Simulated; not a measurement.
Level of theory: DFT PBE, scalar-relativistic, plane waves, PAW. All cells share a 420 eV cutoff and Γ-centred k meshes spaced at most about 0.3 Å⁻¹ (about 0.25 or finer for metals, 2π included). No spin polarisation.

All energies are static (0 K, no zero-point motion).

Two forms of AlBSb3P2 were relaxed alike.

1.

```cif
data_structure
_symmetry_space_group_name_H-M 'P3m1'
_symmetry_Int_Tables_number 156
_cell_length_a 3.2856
_cell_length_b 3.2856
_cell_length_c 16.9359
_cell_angle_alpha 90.000
_cell_angle_beta 90.000
_cell_angle_gamma 120.000
_cell_volume 158.33
loop_
_atom_site_label
_atom_site_type_symbol
_atom_site_symmetry_multiplicity
_atom_site_Wyckoff_symbol
_atom_site_fract_x
_atom_site_fract_y
_atom_site_fract_z
_atom_site_occupancy
Al1 Al 1 b 0.33333 0.66667 0.08188 1
B1 B 1 a 0.00000 0.00000 0.44756 1
Sb1 Sb 1 c 0.66667 0.33333 0.68556 1
Sb2 Sb 1 b 0.33333 0.66667 0.85435 1
Sb3 Sb 1 c 0.66667 0.33333 0.21678 1
P1 P 1 a 0.00000 0.00000 0.99520 1
P2 P 1 b 0.33333 0.66667 0.44766 1
```

2.

```cif
data_structure
_symmetry_space_group_name_H-M 'Amm2'
_symmetry_Int_Tables_number 38
_cell_length_a 3.3392
_cell_length_b 3.4452
_cell_length_c 27.2057
_cell_angle_alpha 90.000
_cell_angle_beta 90.000
_cell_angle_gamma 90.000
_cell_volume 312.98
loop_
_atom_site_label
_atom_site_type_symbol
_atom_site_symmetry_multiplicity
_atom_site_Wyckoff_symbol
_atom_site_fract_x
_atom_site_fract_y
_atom_site_fract_z
_atom_site_occupancy
Al1 Al 2 b 0.50000 0.00000 0.11619 1
B1 B 2 a 0.00000 0.50000 0.21506 1
Sb1 Sb 2 b 0.50000 0.00000 0.32583 1
Sb2 Sb 2 b 0.50000 0.50000 0.42653 1
Sb3 Sb 2 b 0.50000 0.50000 0.03807 1
P1 P 2 b 0.50000 0.50000 0.25534 1
P2 P 2 a 0.00000 0.00000 0.17505 1
```

**Question.** Which form is favoured at zero pressure, and by what margin per atom?

**Answer.** Cell 2 is lower, by 110 meV/atom. Cell 1 has space group P3m1 (No. 156), 22.6 Å³/atom and no gap on its mesh; cell 2 has space group Amm2 (No. 38), 22.4 Å³/atom and no gap. Counting Al, B or Sb atoms around P (for each partner element, those within 1.25 times its shortest distance or 1.15 times the sum of covalent radii, where it is the nearest in units of that sum or under 1.3; a plus sign parts groups by distance over the sum of covalent radii; a slash parts the counts of unlike sites), cell 1 has P 3/3+3 and cell 2 has P 4. Even the lower one lies +0.05 eV/atom against the reference forms of the elements (uncorrected), so neither is stable at this level. In cell 1, Al has 3 P at 2.40 Å, 3 Sb at 2.97 Å, 6 Al at 3.29 Å and 1 Sb at 3.85 Å; B is surrounded by 3 P at 1.90 Å; Sb on its first site is surrounded by 9 Sb at 3.29–3.43 Å; around P on its first site lie 3 Al at 2.40 Å and 3 Sb at 3.05 Å; 3 more sites not described. In cell 2, Al is surrounded by 2 P at 2.31 Å and 2 Sb at 2.74 Å; B is surrounded by 4 P at 2.00–2.04 Å; around Sb on its first site lie 2 P at 2.58 Å and 4 Sb at 3.24–3.34 Å; around P on its first site lie 2 B at 2.00 Å and 2 Sb at 2.58 Å; 3 more sites not described. Origin: cell 1, invented; cell 2, invented, then shaken at random and relaxed again.

Weakly bound directions are ill-defined at this level, which has no dispersion term (P3m1), and this can change margins and order among such cells. Spin–orbit coupling, which can matter for Sb, is left out. In P3m1, Amm2 an odd number of electrons in the primitive cell allows no gap without spin; a larger cell or a magnetic state could open one. Cells relaxed within their symmetry can be saddle points.
